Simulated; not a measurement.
# Relaxing osmium (dhcp)

Computed with DFT, RPBE, plane waves (420 eV) with PAW, scalar-relativistic. (PAW data from PBE, frozen cores regenerated.)

k-point mesh 13×13×4, Fermi-Dirac smearing 0.1 eV, no spin polarisation. Cell and atoms relax.

Starting structure:

```
Os
1.0
     2.70474    0.00000    0.00000
    -1.35237    2.34237    0.00000
     0.00000    0.00000    8.83367
Os
4
Direct
  0.00000 0.00000 0.00000
  0.00000 0.00000 0.50000
  0.33333 0.66667 0.25000
  0.66667 0.33333 0.75000
```

**Question.** The pressure at the start is 14.3 GPa. By how much does the volume change?

**Answer.** From 13.99 to 14.49 Å³ per atom, 3.6 %. The final cell has a = 2.752 Å, c = 8.834 Å (c/a = 3.210).

**Question.** How much energy does the relaxation gain?

**Answer.** 26.2 meV per atom.

Path of the relaxation (the plane waves are chosen anew near the end, which can shift the energy a little):

```
step  E − E(final) (meV/atom)  V (Å³/atom)  P (GPa)  max force (eV/Å)
   0                    26.21       13.991    14.26             0.000
   1                     1.09       14.570    -2.05             0.000
   2                     0.28       14.491    -0.09             0.000
   3                     0.27       14.488    -0.01             0.000
   4                     0.00       14.488    -0.04             0.000
```

Cost: the RPBE relaxation behind this (4 atoms in its input) needed 17 s on 2 threads of Intel Xeon Platinum 8259CL (Skylake/Cascade Lake). The host was shared, and the program was a development build.
